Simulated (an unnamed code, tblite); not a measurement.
CsH: GFN1-xTB, run from Python

These are simulated results from tblite 0.8.0, not measurements. The cell was built from a prototype and was relaxed with r2SCAN in plane waves (unnamed code). Not every such cell is a known phase. All runs are without spin polarisation.

Space group P6_3/mmc (No. 194), hexagonal; a = 5.339 Å, c = 6.352 Å in the conventional setting, 39.21 Å³ an atom. Cs has 5 H at 3.08–3.18 Å; H has 5 Cs at 3.08–3.18 Å.

tblite solves periodic systems at the zone centre alone, so the script builds a cluster of 2×2×2 conventional cells (32 atoms), which folds in a coarse mesh of k points.

The script, run.py:

```python
import json
from ase import Atoms
from ase.build import make_supercell
from ase.units import Bohr, GPa, Hartree
from tblite.interface import Calculator

atoms = Atoms(['Cs', 'Cs', 'H', 'H'],
              cell=[[5.33942023, 0.0, 0.0], [-2.66971011, 4.62407356, 0.0], [0.0, 0.0, 6.35160468]],
              scaled_positions=[[0.333333333, 0.666666667, -0.062499458], [0.666666667, 0.333333333, 0.437500542], [0.333333333, 0.666666667, 0.437499458], [0.666666667, 0.333333333, 0.937499458]],
              pbc=True)
cluster = make_supercell(atoms, [[2, 0, 0], [0, 2, 0], [0, 0, 2]])
calc = Calculator('GFN1-xTB', cluster.numbers, cluster.positions / Bohr, lattice=cluster.cell[:] / Bohr, periodic=cluster.pbc)
calc.set('temperature', 0.02 / Hartree)
calc.set('max-iter', 150)
res = calc.singlepoint()
levels = res.get('orbital-energies') * Hartree
nv = round(res.get('orbital-occupations').sum() / 2)
cells = len(cluster) // len(atoms)
out = {'energy_per_cell': res.get('energy') * Hartree / cells, 'homo': levels[nv - 1], 'lumo': levels[nv],
       'stress': (-res.get('virial') * Hartree / cluster.get_volume() / GPa).tolist(), 'charges': res.get('charges')[:len(atoms)].tolist(), 'electrons': 2 * nv / cells}
json.dump(out, open('results.json', 'w'))
for key, value in out.items():
    print(key, value)
```

Command: `python run.py`.

The log:

```
------------------------------------------------------------
  cycle        total energy    energy error   density error
------------------------------------------------------------
      1      24.28583899553   2.4327817E+01   5.7014478E-01
      2      192.6505090470   1.6836467E+02   6.3696719E-01
      3      1177.380277641   9.8472977E+02   1.4368465E+00
      4      146.5130767524  -1.0308672E+03   5.4766214E-01
      5      106.0523483556  -4.0460728E+01   4.7900509E-01
      6      99.73258387446  -6.3197645E+00   4.6244552E-01
      7      26.60622097097  -7.3126363E+01   3.1625481E-01
      8     -12.90056420383  -3.9506785E+01   1.4959240E-01
      9     -6.865340068064   6.0352241E+00   1.2302329E-01
     10      29.58464655791   3.6449987E+01   3.0262515E-01
     11      6.412493106154  -2.3172153E+01   2.2351802E-01
     12     -13.76702444009  -2.0179518E+01   3.8086417E-02
     13     -11.31868949419   2.4483349E+00   8.0836897E-02
     14     -13.72892456581  -2.4102351E+00   3.8772411E-02
     15     -14.03886523541  -3.0994067E-01   2.7623249E-02
     16     -14.22131081932  -1.8244558E-01   2.0277213E-02
     17     -14.36474404946  -1.4343323E-01   9.5300687E-03
     18     -14.39284439326  -2.8100344E-02   5.4222098E-03
     19     -14.40337838282  -1.0533990E-02   2.6315967E-03
     20     -14.40605325984  -2.6748770E-03   1.0193254E-03
     21     -14.40643238774  -3.7912790E-04   4.8142142E-04
     22     -14.40653565364  -1.0326590E-04   8.1866942E-05
     23     -14.40653808720  -2.4335597E-06   3.9281881E-05
     24     -14.40653877856  -6.9135744E-07   4.6158250E-06
------------------------------------------------------------

energy_per_cell -49.00273599729318
homo 56.301024722149045
lumo 60.47341617896367
stress [[-5.209032789109516, -0.017608415166739742, 0.0013371943142832373], [-0.017608415166739805, -5.22936522038604, -0.0007720294995172543], [0.0013371943142832321, -0.0007720294995172503, -5.701706399107128]]
charges [0.6677522760270903, 0.6677522945192682, -0.6700507976082068, -0.6704265156482285]
electrons 4.0
```

The cycle table is in hartree for the whole cluster, and the lines after it are in eV (the energy for one cell). The printed stress is in GPa and positive in compression, and the pressure is its mean diagonal.

GFN1-xTB gives a gap of 4.17 eV. On the same cell, plane-wave PBE (unnamed code, 6×6×4 k points and the special points) gives a gap of 2.94 eV and r2SCAN a gap of 3.20 eV; on shared hosts these took about 4.6 and 10 core-seconds on the 4-atom cell. Spin-orbit coupling, left out in all these runs, can cut or reorder the gap by tenths of an eV, up to about 1 eV with Pb or Bi. xTB was fitted to molecules, so gaps, charges and pressures of solids can be far off, and the gap also depends on the size of the cluster.

The same script was run on cells scaled at fixed shape and fractional coordinates:

```tsv
volume (Å³/atom)	energy (meV/atom)	pressure (GPa, positive in compression)	gap (eV)
34.50	-164.9	-5.74	4.83
36.85	-81.1	-5.64	4.48
39.21	0.0	-5.38	4.17
41.56	76.4	-5.02	3.91
43.91	147.2	-4.62	3.67
```

The minimum lies beyond the smallest of these volumes.

xTB was fitted mostly to molecules, and a small cluster samples few k points, so gaps, pressures and kinks along a curve can be far from a solid's.

Spin-orbit coupling is left out.
